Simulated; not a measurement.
All numbers below come from an electronic-structure code, DFT PBE, scalar-relativistic, plane waves, PAW. Several structures of ScSbTe4 were relaxed, and the powder pattern of one of them was computed from 10° to 70° in 2θ (λ = 1.5406 Å; lines under 1 % are left out).

Cu Kα1 powder pattern (kinematic, no thermal factors).
```csv
2θ (°),relative intensity
17.47,4
21.18,24
23.91,15
24.80,31
27.59,8
29.77,2
34.72,100
35.37,50
36.20,3
40.47,4
41.59,8
43.14,13
44.39,1
46.88,1
48.95,8
50.88,17
51.51,5
54.81,3
55.63,5
55.71,2
56.97,6
57.40,6
58.85,2
61.82,16
63.07,34
64.03,3
67.74,2
68.20,4
```

Task: Which structure gives it?
A. Space group P4/mmm (No. 123), tetragonal, a = 5.072 Å, c = 7.437 Å. Sc has 8 Te at 3.06 Å; around Sb lie 8 Te at 3.23 Å; Te is surrounded by 2 Sc at 3.06 Å, 2 Sb at 3.23 Å, 5 Te at 3.43–3.59 Å and 1 Te at 4.00 Å.
B. Space group F-43m (No. 216), cubic, a = 8.900 Å. Sc has 12 Te at 3.69 Å and 4 Sb at 3.85 Å; Sb has 12 Te at 3.69 Å and 4 Sc at 3.85 Å; Te has 6 Te at 3.14–3.15 Å, 3 Sc at 3.69 Å and 3 Sb at 3.69 Å.
C. Space group P-6m2 (No. 187), hexagonal, a = 6.124 Å, c = 5.512 Å. Sc is surrounded by 6 Te at 3.26 Å, 3 Sb at 3.54 Å and 3 Te at 3.54 Å; around Sb lie 3 Sc at 3.54 Å and 3 Te at 3.54 Å; Te on a site of symmetry -6m2 has 6 Te at 3.29 Å, 3 Sb at 3.54 Å and 3 Sc at 3.54 Å; 1 more site not described.

Result: A. Its strongest line, at 2θ = 34.72°, has d = λ/(2 sin θ) = 2.581 Å and is the (1 1 2) reflection of the conventional P4/mmm cell with a = 5.072 Å, c = 7.437 Å. The others have their strongest lines at 33.4° (B); 33.4° (C).

The cells needn't be stable.
